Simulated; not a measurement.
## elpasolite-structured Sr2NiMoO6

Level of theory: PBE+U, U_eff = 4.0 eV (Dudarev form) on Ni d, fully localised double counting, collinear spin, scalar-relativistic, 420 eV, PAW set soft_2, 4×4×4 mesh, Gaussian smearing of 0.05 eV; plane-wave PAW code unnamed.

```yaml
crystal:
  lattice:
    - [0.00000, 3.93900, 3.93900]
    - [3.93900, 0.00000, 3.93900]
    - [3.93900, 3.93900, 0.00000]
  atoms:
    - { symbol: Sr, position: [0.25000, 0.25000, 0.25000] }
    - { symbol: Sr, position: [0.75000, 0.75000, 0.75000] }
    - { symbol: Ni, position: [0.50000, 0.50000, 0.50000] }
    - { symbol: Mo, position: [0.00000, 0.00000, 0.00000] }
    - { symbol: O, position: [0.75500, 0.24500, 0.24500] }
    - { symbol: O, position: [0.24500, 0.75500, 0.75500] }
    - { symbol: O, position: [0.24500, 0.75500, 0.24500] }
    - { symbol: O, position: [0.75500, 0.24500, 0.75500] }
    - { symbol: O, position: [0.24500, 0.24500, 0.75500] }
    - { symbol: O, position: [0.75500, 0.75500, 0.24500] }
```

A trial structure type, taken at the compound's measured volume; the real structure may differ from it.

Cell and atoms stay fixed. Atoms count from 1 in the text and from 0 in parts of the program's output.

Two runs on this cell converged from different starts. The ends of their outputs, energies left out (λ are the eigenvalues of a shell's occupation matrix):

Run A:

```
Magnetization: 2.0000 μB (45.0000 up, 43.0000 down)
Absolute magnetization: 2.0645 μB (∫|ρ↑−ρ↓|, with the PAW one-centre terms)
Per-site moments (μB) at R_I (Å): [(-0.00126, 1.14905), (-0.00126, 1.14905), (1.65315, 0.82867), (0.03403, 0.79617), (0.04124, 0.79617), (0.04124, 0.79617), (0.04124, 0.79617), (0.04124, 0.79617), (0.04124, 0.79617), (0.04124, 0.79617)]
Fermi energy:    11.519025 eV
--- Forces (eV/Å), atoms counted from 1 ---
  atom   1  Sr     0.00000000     0.00000000     0.00000000
  atom   2  Sr     0.00000000     0.00000000     0.00000000
  atom   3  Ni     0.00000000     0.00000000     0.00000000
  atom   4  Mo     0.00000000     0.00000000     0.00000000
  atom   5  O     -0.77697851     0.00000000     0.00000000
  atom   6  O      0.77697851     0.00000000     0.00000000
  atom   7  O      0.00000000    -0.77697851     0.00000000
  atom   8  O      0.00000000     0.77697851     0.00000000
  atom   9  O      0.00000000     0.00000000    -0.77697851
  atom  10  O      0.00000000     0.00000000     0.77697851
--- Stress (GPa, compression-positive) ---
        2.509461       0.000000       0.000000
        0.000000       2.509461       0.000000
        0.000000       0.000000       2.509461
  P = ⅓ Tr σ = 2.5095 GPa (25.095 kbar)
--- Löwdin populations: 10 sites ---
  site symbol       q [e]    m [muB]
     0     Sr      8.2648    -0.0009
     1     Sr      8.2648    -0.0009
     2     Ni     16.7777     1.6312
     3     Mo     12.5624     0.0344
     4      O      6.9012     0.0555
     5      O      6.9012     0.0555
     6      O      6.9012     0.0555
     7      O      6.9012     0.0555
     8      O      6.9012     0.0555
     9      O      6.9012     0.0555
--- Occupation matrices: 1 shell (run DFT+U table (all-electron-ortho-atomic); ε = 2.34e-4) ---
  Ni2 d_3D up     Tr n = 4.9583  λ = 0.991 0.991 0.992 0.992 0.992
  Ni2 d_3D dn     Tr n = 3.3021  λ = 0.172 0.172 0.986 0.986 0.986
```

Run B:

```
Magnetization: 2.0000 μB (45.0000 up, 43.0000 down)
Absolute magnetization: 2.2000 μB (∫|ρ↑−ρ↓|, with the PAW one-centre terms)
Per-site moments (μB) at R_I (Å): [(-0.00037, 1.14905), (-0.00037, 1.14905), (1.72773, 0.82867), (-0.05010, 0.79617), (0.03435, 0.79617), (0.03435, 0.79617), (0.03652, 0.79617), (0.03652, 0.79617), (0.03435, 0.79617), (0.03435, 0.79617)]
Entropy (-TS):   -0.000011 eV (-0.001 meV/atom)
Fermi energy:    11.715782 eV
--- Forces (eV/Å), atoms counted from 1 ---
  atom   1  Sr     0.00000000     0.00000000     0.00000000
  atom   2  Sr     0.00000000     0.00000000     0.00000000
  atom   3  Ni     0.00000000     0.00000000     0.00000000
  atom   4  Mo     0.00000000     0.00000000     0.00000000
  atom   5  O     -1.44735074     0.00000000     0.00000000
  atom   6  O      1.44735074     0.00000000     0.00000000
  atom   7  O      0.00000000    -1.12242120     0.00000000
  atom   8  O      0.00000000     1.12242120     0.00000000
  atom   9  O      0.00000000     0.00000000    -1.44735074
  atom  10  O      0.00000000     0.00000000     1.44735074
--- Stress (GPa, compression-positive) ---
        8.977000       0.000000       0.000000
        0.000000       7.837365       0.000000
        0.000000       0.000000       8.977000
  P = ⅓ Tr σ = 8.5971 GPa (85.971 kbar)
--- Löwdin populations: 10 sites ---
  site symbol       q [e]    m [muB]
     0     Sr      8.2690    -0.0013
     1     Sr      8.2690    -0.0013
     2     Ni     16.6189     1.8239
     3     Mo     12.5601    -0.0831
     4      O      6.9197     0.0428
     5      O      6.9197     0.0428
     6      O      6.9307     0.0461
     7      O      6.9307     0.0461
     8      O      6.9197     0.0428
     9      O      6.9197     0.0428
--- Occupation matrices: 1 shell (run DFT+U table (all-electron-ortho-atomic); ε = 2.84e-3) ---
  Ni2 d_3D up     Tr n = 4.9654  λ = 0.990 0.991 0.992 0.996 0.996
  Ni2 d_3D dn     Tr n = 3.1387  λ = 0.122 0.122 0.922 0.985 0.989
```

Problem. Which run lies higher in energy, by how much, and why?

Solution. Run B, by 262.1 meV/atom. Run B has no gap on the mesh (a metal), yet a whole-number cell moment of 2 μB, as a half-metal would have; run A has 8 d electrons in filled orbitals, 2 of them unpaired, the high-spin filling, a gap of 1.65 eV and a whole-number cell moment of 2 μB, as a collinear insulator must have. Run B kept 16 symmetry operations, run A 48. Flag on run B: mesh too coarse for this metal. With J = 0 the Hubbard energy is (U/2) Σ λ(1 − λ), a penalty on fractional natural occupations. The sums Σ λ(1 − λ) over the cell's shells are 0.37 for run A and 0.35 for run B, which at U/2 = 2.00 eV give 0.74 and 0.69 eV per cell. Of the difference of 2.62 eV per cell, the Hubbard term gives -0.04 eV and all other terms 2.66 eV, so the Hubbard term itself makes little of it, though U shapes both states. The other terms are taken on each state's own density, so they aren't the result of a run without U.

With one Ni ion in the cell, Ni moments can't oppose each other.

In the lower state the fixed cell carries a pressure of 2.5 GPa and forces up to 0.78 eV/Å; relaxing would change energies and could change the order of close states.

Run B started from: random orbitals: single harmonics, high spin, moments Ni3 2.00 μB, occupations held for 5 iterations. Run A started from atoms, default search, moments Ni3 2.00 μB. At this level the cell was started in 11 ways. Run A holds the lowest state found for this cell, which doesn't make it the ground state. For metallic states the mesh is coarse, so energy differences carry some meV/atom. Spin–orbit coupling is left out. U is one value of a scan, not fitted to this compound, so the states needn't resemble the real material's. Where a metal has almost no states within the smearing of the Fermi level on this mesh, its moment and stress follow whole counts of k-points and would move on a finer mesh. A gap on the mesh alone may shrink between mesh points.

Cost: 11 timed runs behind this (inputs of 10 atoms) took 4.4 to 36 s of wall time each (median 6.8 s), on 8 threads of Arm Neoverse N1. Launch command: `dft run input.yaml --threads 8 --pin off --max-ram 12288MiB --backend cpu --events-out ev --progress --plain --runs-dir out`. The hosts were shared, so the times are rough. The program was a development build.
